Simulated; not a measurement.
**TiI2, one cell by several methods**

```
CELL_PARAMETERS angstrom
0.00000 3.55781 3.55781
3.55781 0.00000 3.55781
3.55781 3.55781 0.00000
ATOMIC_POSITIONS crystal
Ti 0.00000 0.00000 0.00000
I 0.25000 0.25000 0.25000
I 0.75000 0.75000 0.75000
```

Atoms are numbered in the order listed.

The cell was built from the fluorite type and relaxed in the same program, and has space group Fm-3m; it needn't be a known or the stable phase.

Spin–orbit coupling is left out, though it moves levels of the heavy atoms by tenths of an eV or more.

Methods: DFT, PBE, PAW with the program's default frozen-core files, scalar-relativistic; DFT, PBE, all-electron LAPW, scalar-relativistic.

For PAW: a Γ-centred 10×10×10 k mesh, Fermi–Dirac smearing of 0.03 eV, cutoff 420 eV, no spin polarisation. LAPW targets a basis error of 1 meV/atom. The runs share mesh, smearing and spin set-up. Plane-wave (PAW) pressures include the program's estimate of the Pulay term.

Stress and pressure are positive in compression.

Levels count from the Fermi level.

PAW results:

| quantity | PAW |
| --- | --- |
| pressure (GPa) | 0.00 |
| highest filled level at K (eV) | -0.148 |
| lowest empty level at K (eV) | 0.156 |
| highest filled level at U (eV) | -0.148 |
| lowest empty level at U (eV) | 0.156 |
| highest filled level at Γ (eV) | -0.250 |
| lowest empty level at Γ (eV) | 1.515 |

Q: What does full-potential LAPW give for the same quantities?

A: 
```
                      quantity    LAPW
                pressure (GPa)    0.01
highest filled level at K (eV)  -0.148
  lowest empty level at K (eV)   0.156
highest filled level at U (eV)  -0.148
  lowest empty level at U (eV)   0.156
highest filled level at Γ (eV)  -0.250
  lowest empty level at Γ (eV)   1.515
```

Time and hardware: of two timed runs behind this (inputs of 3 atoms), the shorter needed 28 s of wall time and the longer 61 s, on one thread of Arm Neoverse V2. Launch command: `dft run input.yaml --threads 1 --pin off --max-ram 3072MiB --backend cpu --events-out ev --progress --plain --runs-dir out`. The hosts were shared, and the program was a development build.
